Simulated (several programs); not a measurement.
# WS₂ (bilayer, stacking AB): methods side by side

A WS₂ bilayer, stacking AB, relaxed with r2SCAN+rVV10 in the unnamed code, was computed with several methods. In-plane lattice: a = 3.171 Å, b = 3.171 Å, γ = 120.0°; thickness between the outer nuclei 9.38 Å. W is surrounded by 6 S at 2.41 Å; S is surrounded by 3 W at 2.41 Å. Values at 0 K without nuclear motion; spin polarisation is off, and the phase may be a hypothetical one.

```
CELL_PARAMETERS angstrom
3.17054 0.00000 0.00000
-1.58527 2.74577 0.00000
0.00000 0.00000 43.90014
ATOMIC_POSITIONS crystal
W 0.33333 0.66667 0.24767
S 0.66667 0.33333 0.28325
S 0.66667 0.33333 0.21208
W 0.66667 0.33333 0.39015
S 0.00000 0.00000 0.42573
S 0.00000 0.00000 0.35456
```
The sheet repeats along a and b alone.

Gaps and times are for a single point on this cell. Times are rough, from shared hosts (Arm Neoverse V1; Arm Neoverse V2), and each method has its own mesh and cell size. GFN1-xTB (tblite), GFN2-xTB (tblite) treat a cluster of cells at its zone centre, which samples few k points: where these miss a band edge, the gap comes out too large for that reason alone. Gaps from k meshes are read at a limited set of points (mesh, symmetry points, PBE's band edges), so each method's own least gap may be somewhat smaller. xTB and the PM methods were fitted mostly to molecules, and can miss a solid's gap by electronvolts. Times of the plane-wave rungs are withheld (a dash), since they come from other jobs, hosts and meshes; the meshes of hybrids and Hartree-Fock don't converge their gaps to the digits shown. d marks a direct gap, i an indirect one (no mark: not told apart), a dash a value that wasn't computed or didn't pass its checks.

```csv
method,kind,gap (eV),atoms computed,processor time
GFN1-xTB (tblite),tight binding,2.34,cluster,–
GFN2-xTB (tblite),tight binding,1.45,cluster,–
"light PBE (260 eV, its own mesh)",light plane-wave,1.40 i,6,7.4 s
LDA,semilocal,1.37 i,6,–
PBE,semilocal,1.42 i,6,–
r2SCAN,semilocal,1.51 i,6,–
PBE+SOC,semilocal,1.35 i,6,–
HSE06,hybrid,1.91 i,6,–
PBE0,hybrid,2.57 i,6,–
r2SCAN0,hybrid,2.63 i,6,–
```

Against HSE06 (1.91 eV) the nearest gap at the points sampled is that of r2SCAN (-0.40 eV) and the farthest that of r2SCAN0 (+0.73 eV). HSE06 is only a yardstick of convenience, and nearness to it can be luck.

Runs without a result: GLLB-SC (GPAW) (single point), PM7 (MOPAC) (single point).

Only the rows marked +SOC include spin-orbit coupling.
